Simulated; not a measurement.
## Trial structures of Zr₇Ge: starts and ends

All numbers below come from an electronic-structure code, DFT PBE, scalar-relativistic, plane waves, PAW. All cells share a 420 eV cutoff and Γ-centred k meshes spaced about 0.3 Å⁻¹ or finer (0.25 for metals, 2π included). No spin polarisation in the final relaxations.

Each guess was relaxed in cell and atoms at zero pressure, within the symmetry of its start. All energies are static (0 K, no zero-point motion). Coordination counts Zr atoms around Ge (those within 1.25 times the shortest such distance or 1.15 times the sum of covalent radii, 1.27 where that leaves under three; a plus sign parts nearer from farther groups).

| guess | made from | start group | V start (Å³/atom) | end group | V end (Å³/atom) | coordination at the end | gap on mesh (eV) | E over the lowest end (meV/atom) |
| --- | --- | --- | --- | --- | --- | --- | --- | --- |
| 1 | a cell proposed by chemical analogy | P4/mmm | 21.4 | P4/mmm | 21.9 | Ge 8+2 | 0 | 0 |
| 2 | Mg7Cu type | P-6m2 | 21.8 | P-6m2 | 22.0 | Ge 12 | 0 | 22 |
| 3 | a cell proposed by chemical analogy | Fm-3m | 21.0 | Fm-3m | 21.9 | Ge 12 | 0 | 21 |
| 4 | a cell proposed by chemical analogy | P-6m2 | 22.1 | ? | ? | ? | ? | ? |
| 5 | Fe7Co type | Im-3m | 17.6 | Im-3m | 21.8 | Ge 8+6 | 0 | 80 |

Guess 4 as it starts:

```cif
data_structure
_symmetry_space_group_name_H-M 'P-6m2'
_symmetry_Int_Tables_number 187
_cell_length_a 3.1985
_cell_length_b 3.1985
_cell_length_c 19.9909
_cell_angle_alpha 90.000
_cell_angle_beta 90.000
_cell_angle_gamma 120.000
_cell_volume 177.12
loop_
_atom_site_label
_atom_site_type_symbol
_atom_site_symmetry_multiplicity
_atom_site_Wyckoff_symbol
_atom_site_fract_x
_atom_site_fract_y
_atom_site_fract_z
_atom_site_occupancy
Zr1 Zr 2 h 0.33333 0.66667 0.62500 1
Zr2 Zr 1 b 0.00000 0.00000 0.50000 1
Zr3 Zr 2 h 0.33333 0.66667 0.87500 1
Zr4 Zr 2 g 0.00000 0.00000 0.75000 1
Ge1 Ge 1 a 0.00000 0.00000 0.00000 1
```

Q: Fill in the missing row: what does this guess relax into, and where does it rank?

A: It ends in Zr and Ge ordered on hcp sites, space group P-6m2 (No. 187), with a = 3.223 Å, c = 20.061 Å, 22.6 Å³/atom and no gap. It lies 41 meV/atom over the lowest end, above guess 2 and below guess 5. Counting Zr atoms around Ge, this end has Ge 6 and the lowest (guess 1) has Ge 8+2.

```
Zr Ge
1.0
     3.22291    0.00000    0.00000
    -1.61145    2.79112    0.00000
     0.00000    0.00000   20.06068
Zr Ge
7 1
Direct
  0.33333 0.66667 0.62923
  0.00000 0.00000 0.50000
  0.33333 0.66667 0.88787
  0.00000 0.00000 0.75925
  0.33333 0.66667 0.11213
  0.00000 0.00000 0.24075
  0.33333 0.66667 0.37077
  0.00000 0.00000 0.00000
```

Energies over the elements count from the elements' standard structures at the same level, with no fitted energy shifts.

Q: Is the lowest end bound against the elements?

A: Yes: its formation energy is −0.15 eV/atom. A negative formation energy is needed for stability but isn't enough: competing phases decide.

The k mesh leaves some 4 meV/atom of noise in the energy of each metallic cell. A magnetic state wasn't ruled out in cells without spin, among them Im-3m. Cells relaxed within their symmetry can be saddle points. A lower structure may well exist outside this small set. Some types were kept out of the candidates beforehand, so the set may lack a known form.

Run times: 10 of the runs behind this (PBE cell relaxation; inputs of 8 atoms) needed 14 s to 5.6 min of wall time each (median 41 s), on one thread of Arm Neoverse V1. Launch command: `dft run input.yaml --threads 1 --pin off --max-ram 2560MiB --backend cpu --events-out ev --progress --plain --runs-dir out`. The hosts were shared, and the program was a development build.
